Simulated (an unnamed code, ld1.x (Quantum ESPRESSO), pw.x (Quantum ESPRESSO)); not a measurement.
## Equation-of-state test of one TM potential (N (Z = 7))

```json
{"Element": "N", "Generator": "ld1.x (Quantum ESPRESSO) 7.5", "Type": "norm-conserving Troullier–Martins (Kleinman–Bylander form)", "Functional": "PBE", "Relativity": "scalar-relativistic", "Frozen core": "[He]", "Valence charge": "5", "Reference configuration": "2s1.5 2p3.5", "Partial waves": "2s (bound): rc 1.10 bohr; 3d channel at 0.05 Ry: rc 1.65 bohr; 2p (bound): rc 2.05 bohr", "Local potential": "the p channel", "Core correction": "Bessel-smoothed model core inside 1.00 bohr"}
```

Atomic tests: cutoffs needed: 45 Ry and 110 Ry (the cutoffs (Ry, on a coarse ladder) from which the occupation-weighted sum of valence levels, in a spherical-Bessel basis at the reference potential, stays within 10 and 1 mRy of its value at 400 Ry); ghost test: no extra level below or beside the all-electron valence levels (s, d, p, f tested) (spherical-Bessel basis up to 400 Ry, 20 bohr box); largest excitation error: +3399 meV (all-electron minus pseudo) for 2s1 2p0, out of 7 test configurations.

Crystal test: diamond N in pw.x 7.5, no spin, 11³ k-points, Fermi–Dirac smearing 0.01 Ry, cutoffs 135/540 Ry. The reference is all-electron LAPW (unnamed code) with the same functional, mesh and smearing; V0 and B0 come from Birch–Murnaghan fits to the pressures at five volumes. Errors are pseudo minus all-electron; Δ is the rms difference of the E(V) curves that follow from these fits, minima aligned, over ±6 % about the mean V0. Mesh and smearing are coarse, so the numbers serve the comparison and aren't converged zero-temperature values; the lattice is a test structure that the element need not adopt. Spin polarisation is left out.

All-electron: a0 = 4.185 Å (V0 = 9.16 Å³/atom), B0 = 154.7 GPa.

Task: How far does the potential miss the all-electron equation of state?

Result: mean pressure error (GPa): +23.61. The pressure does not cross zero within the volumes sampled, so no fit is given. The largest radius (2.05 bohr) exceeds half the bond length (1.72 bohr), so the spheres overlap, which is one possible source of error among others. This is a poor potential for the solid.

```
V (Å³/atom)  P all-electron (GPa)  P pseudo (GPa)
      8.751                  7.68           34.95
      8.982                  3.20           28.47
      9.212                 -0.81           22.64
      9.442                 -4.42           17.38
      9.673                 -7.65           12.64
```

Task: At the middle volume, how do free energy and pressure move when the wave cutoff is lowered (ecutrho kept at four times it)?

Result:

| cutoff (Ry) | shift of F (meV/atom) | shift of P (GPa) |
| --- | --- | --- |
| 61 | +67.3 | -0.02 |
| 81 | +47.5 | -1.54 |
| 108 | +8.6 | -0.95 |

The run at the middle volume (56 k-points, 7 iterations) took about 33 s on one core of a shared host (Neoverse-V1, 32 threads, 247 GiB, load 12).
